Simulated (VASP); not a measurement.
## TePd: single point with PBEsol+U

TePd:

```
CELL_PARAMETERS angstrom
4.03477 0.00000 0.00000
-2.01739 3.49422 0.00000
0.00000 0.00000 3.93774
ATOMIC_POSITIONS crystal
Pd 0.00000 0.00000 0.00000
Te 0.66667 0.33333 0.50000
```

Measurements of this composition are mostly on another form, of space group No. 194.

```json
{
 "Program": "VASP 6.6.1",
 "Task": "single point",
 "Functional": "PBEsol",
 "Potentials or basis": "VASP PAW PBE potentials, release 64 (Pd, Te)",
 "Cutoff": "520 eV",
 "k mesh": "5 × 5 × 5",
 "Occupations": "gaussian, width 0.05 eV",
 "Spin": "collinear spin, zero start",
 "Starting moments": "[0.0, 0.0] μB",
 "Hubbard terms": "Pd d U = 4 eV",
 "Further INCAR settings": "ALGO = Fast; EDIFF = 1e-06"
}
```

```
Pressure                                              : -15.0 GPa
Band gap on the k mesh                                : none (metal or under the smearing width)
Net moment                                            : 0.00 μB per cell
Valence electrons inside the program's atomic spheres : Pd 9.42; Te 3.16
```

Stress tensor (GPa, compression positive):
```
-13.23   0.00   0.00
  0.00 -13.23   0.00
  0.00   0.00 -18.44
```

Levels at points of the mesh, in eV from the Fermi level:
Spin up:
| k point | band 4 | band 5 | band 6 | band 7 | band 8 | band 9 | band 10 | band 11 | band 12 |
| --- | --- | --- | --- | --- | --- | --- | --- | --- | --- |
| (0.00, 0.00, 0.00) | -2.91 | -2.07 | -2.07 | -0.74 | 0.88 | 0.88 | 2.11 | 6.32 | 7.10 |
Spin down:
| k point | band 6 | band 7 | band 8 | band 9 | band 10 | band 11 |
| --- | --- | --- | --- | --- | --- | --- |
| (0.00, 0.00, 0.00) | -2.07 | -0.74 | 0.88 | 0.88 | 2.11 | 6.32 |

Eigenvalues of the final occupation matrices:
| site | spin | trace | eigenvalues |
| --- | --- | --- | --- |
| site 1 d | 1 | 4.50 | 0.85 0.85 0.93 0.93 0.95 |
| site 1 d | 2 | 4.50 | 0.85 0.85 0.93 0.93 0.95 |

Wall time 19 s on 1 thread of Intel(R) Xeon(R) Platinum 8488C (Sapphire Rapids), with other jobs on the host, peak memory 0.18 GiB.

Caveat: the PAW data sets were made with another functional, which shifts forces and pressure a little; the U is typed as a test and isn't derived for this compound. Spin-orbit coupling is left out, which matters for the levels of Te.
